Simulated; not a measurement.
Structure optimisation: germanium, fcc

These are results of DFT, PBEsol, plane waves (420 eV) with PAW, scalar-relativistic, not measurements. (PAW data from PBE, frozen cores regenerated.)

k-point mesh 13×13×13, Fermi-Dirac smearing 0.1 eV, no spin polarisation. Cell and atoms relax.

Starting structure:

```yaml
crystal:
  lattice:
    - [0.0, 2.1267354152, 2.1267354152]
    - [2.1267354152, 0.0, 2.1267354152]
    - [2.1267354152, 2.1267354152, 0.0]
  atoms:
    - { symbol: Ge, position: [0.0, 0.0, 0.0] }
hamiltonian:
  xc: pbesol
  pseudopotentials:
    kind: paw
    paw:
      Ge: "pseudopotentials/Ge.paw"
basis:
  ecutwfc: 420
  fft_grid_basis: typed
kpoints:
  mp_grid: { grid: [13, 13, 13], shift: [0, 0, 0] }
magnetization:
  spin_polarized: false
scf:
  occupations: { method: fermi_dirac, width: 0.1 }
relax:
  max_steps: 60
  f_tol: 0.01
  cell: {}
output:
  write_density: true
  write_potential: true
  elf: true
  volumetric_format: npy
```

What cell does the relaxation end in?

Fm-3m with a = 4.199 Å; 18.51 Å³ per atom against 19.24 at the start (-3.8 %).

How much energy does the relaxation gain?

5.8 meV per atom.

Run time: the PBEsol relaxation behind this took 2.9 s of wall time on 2 threads of Arm Neoverse V2. The host was shared with other jobs. The program was a development build.
